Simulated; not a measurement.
ZnP3: from a trial structure to a relaxed crystal

These are results of DFT PBE, scalar-relativistic, plane waves, PAW, not measurements. Cutoff 420 eV, Γ-centred k mesh, Gaussian smearing, no spin polarisation in the final step.

The start puts ZnP3 on the anti-Na3As structure type (P6_3/mmc, No. 194), with Zn in place of As, P in place of Na, at a guessed volume.

```yaml
crystal:
  lattice:
    - [4.65089, 0.00000, 0.00000]
    - [-2.32545, 4.02779, 0.00000]
    - [0.00000, 0.00000, 8.12523]
  atoms:
    - { symbol: Zn, position: [0.33333, 0.66667, 0.25000] }
    - { symbol: Zn, position: [0.66667, 0.33333, 0.75000] }
    - { symbol: P, position: [0.00000, 0.00000, 0.25000] }
    - { symbol: P, position: [0.00000, 0.00000, 0.75000] }
    - { symbol: P, position: [0.33333, 0.66667, 0.58330] }
    - { symbol: P, position: [0.66667, 0.33333, 0.08330] }
    - { symbol: P, position: [0.33333, 0.66667, 0.91670] }
    - { symbol: P, position: [0.66667, 0.33333, 0.41670] }
```

Cell and atoms relax at zero pressure; the relaxation can't lower the symmetry of the start. After a coarse first stage the cell is made exact in the group found at 0.06 Å.

The zero of energy is the elements' standard structures at the same level; no fitted shifts are applied.

Problem. What does it relax into?

Solution. It keeps P6_3/mmc (No. 194), but not the shape of the type it started on. Conventional cell: a = 3.817 Å, c = 12.192 Å. Zn has 3 P at 2.20 Å; P on Wyckoff site b (2 atoms of the primitive cell) is coordinated by 3 Zn at 2.20 Å; around P on Wyckoff site f (4 atoms of the primitive cell) lie 3 P at 2.46 Å.

```
Zn P
1.0
     3.81693    0.00000    0.00000
    -1.90846    3.30556    0.00000
     0.00000    0.00000   12.19230
Zn P
2 6
Direct
  0.33333 0.66667 0.25000
  0.66667 0.33333 0.75000
  0.00000 0.00000 0.25000
  0.00000 0.00000 0.75000
  0.33333 0.66667 0.54507
  0.66667 0.33333 0.04507
  0.33333 0.66667 0.95493
  0.66667 0.33333 0.45493
```

Problem. What are its volume, energy, density and gap?

Solution. The volume per atom is 19.2 Å³, the density is 3.4 g/cm³ and the energy over the elements is 0.36 eV/atom. The gap on the 12×12×4 mesh is 0 eV (a metal).

The final run used a 12×12×4 mesh on its 8-atom cell and 0.10 eV smearing. For metals, differences of a few meV/atom aren't resolved. Weakly bound directions are ill-defined at this level, which has no dispersion term. Symmetry constrained the relaxation, so the result can be a saddle point. The steps took of the order of 4 core-minutes in all.